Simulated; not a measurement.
## Formation energy of TeO₂ (fluorite structure)

Computed with an electronic-structure code (plane waves, PAW, 420 eV cutoff): PBE, scalar-relativistic, no spin polarisation, 10×10×10 k-mesh, Gaussian smearing of 0.05 eV. The datasets are the program's generated set soft_2.

The start was a prototype's sites filled with these elements. The Crystallography Open Database lists the compound in space groups Pbca, P41212, so this is a trial structure.

It takes space group Fm-3m (No. 225, cubic). The conventional cell has a = 5.386 Å, b = 5.386 Å, c = 5.386 Å, α = 90.00°, β = 90.00°, γ = 90.00°. Te (site symmetry m-3m) is surrounded by 8 O at 2.33 Å. O (site symmetry -43m) has 4 Te at 2.33 Å as nearest neighbours. (Shells end 15 % past the nearest neighbour.)

The elements were computed in their standard states (gases as isolated molecules) with the same datasets, cutoff and functional. Absolute energies hang on the potentials; compare differences alone.

Energy of the relaxed cell (3 atoms, smearing extrapolated to zero): -8111.847 eV. Elements, in eV/atom: Te -6979.958, O -564.968.

**Question.** What is the formation energy?

**Answer.** [-8111.847 − (1 × -6979.958 + 2 × -564.968)] / 3 = -0.65 eV/atom, or -63 kJ per mole of atoms.

The value is for 0 K, without zero-point energy and without any correction for the binding of gas molecules. Uncorrected semilocal values for oxides, chalcogenides and halides often miss by tenths of an eV an atom. A negative value shows stability against the elements alone, not against other compounds or structures.

These numbers lack spin–orbit coupling.

Timing: the PBE single point behind this (3 atoms in its input) took 14 s of wall time on 2 threads of Arm Neoverse V1, with a peak memory of 0.32 GiB. Launch command: `dft run input.yaml --threads 2 --pin off --max-ram 2662MiB --backend cpu --events-out ev --progress --plain --runs-dir out`. The host was shared with other jobs. The program was a development build.
